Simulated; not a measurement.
The calculation used DFT PBE, scalar-relativistic, plane waves, PAW. Several structures of Si₂Bi₂Se were relaxed, and the powder pattern of one of them was computed from 10° to 70° in 2θ (λ = 1.5406 Å; lines under 1 % are left out).

Cu Kα1 powder pattern (kinematic, no thermal factors).
```
2θ (°)  relative intensity
 14.09                   6
 14.57                   1
 18.96                  32
 24.25                  42
 25.10                  10
 25.39                  49
 27.43                  15
 28.19                 100
 29.16                   2
 29.39                  14
 35.40                  30
 36.01                   6
 37.49                   3
 38.45                   9
 39.22                  11
 39.71                   4
 40.63                   3
 41.17                   5
 41.19                   7
 43.19                  15
 44.72                   8
 45.17                  18
 45.83                   3
 46.02                   7
 46.51                  34
 46.65                  10
 49.68                   1
 50.77                  15
 51.47                  10
 51.52                   6
 52.13                   8
 52.16                   5
 53.26                   3
 54.83                   1
 55.55                   3
 55.96                   8
 55.98                   2
 56.60                   2
 58.29                   8
 58.31                   7
 59.22                   7
 60.38                   4
 60.96                   2
 61.00                   2
 64.55                   6
 65.05                   1
 65.95                   2
 66.12                   3
 66.60                   2
 66.63                   3
 67.12                   2
 67.46                   3
 67.90                   5
 68.10                   1
 68.50                   6
 68.53                   2
 69.89                   1
 69.96                   4
```

Question: Which structure gives it?
A. Space group C2/m (No. 12), monoclinic, a = 16.070 Å, b = 3.842 Å, c = 4.325 Å, β = 105.0°. Si is surrounded by 2 Si at 2.39 Å, 1 Bi at 2.76 Å, 2 Bi at 3.06 Å and 1 Bi at 3.32 Å; around Bi lie 1 Si at 2.76 Å, 2 Se at 2.98 Å, 2 Si at 3.06 Å and 1 Si at 3.32 Å; around Se lie 4 Bi at 2.98 Å.
B. Space group I4/mmm (No. 139), tetragonal, a = 3.754 Å, c = 16.790 Å. Si is surrounded by 4 Si at 2.65 Å and 4 Bi at 3.03 Å; Bi has 4 Si at 3.03 Å, 4 Se at 3.22 Å and 5 Bi at 3.63–3.75 Å; Se is surrounded by 8 Bi at 3.22 Å and 4 Se at 3.75 Å.
C. Space group Cmc2_1 (No. 36), orthorhombic, a = 12.148 Å, b = 7.335 Å, c = 7.009 Å. Si has 1 Se at 2.35 Å and 3 Bi at 2.74–2.76 Å; Bi has 3 Si at 2.74–2.76 Å; Se is surrounded by 2 Si at 2.35 Å.
D. Space group Imm2 (No. 44), orthorhombic, a = 4.234 Å, b = 12.126 Å, c = 6.142 Å. Si has 1 Se at 2.34 Å and 3 Bi at 2.74–2.75 Å; Bi is surrounded by 3 Si at 2.74–2.75 Å; around Se lie 2 Si at 2.34 Å.

Answer: C. Its strongest line, at 2θ = 28.19°, has d = λ/(2 sin θ) = 3.163 Å and is the (3 1 1) reflection of the conventional Cmc2_1 cell with a = 12.148 Å, b = 7.335 Å, c = 7.009 Å. The others have their strongest lines at 33.1° (A); 35.9° (B); 25.5° (D).

The cells needn't be stable.
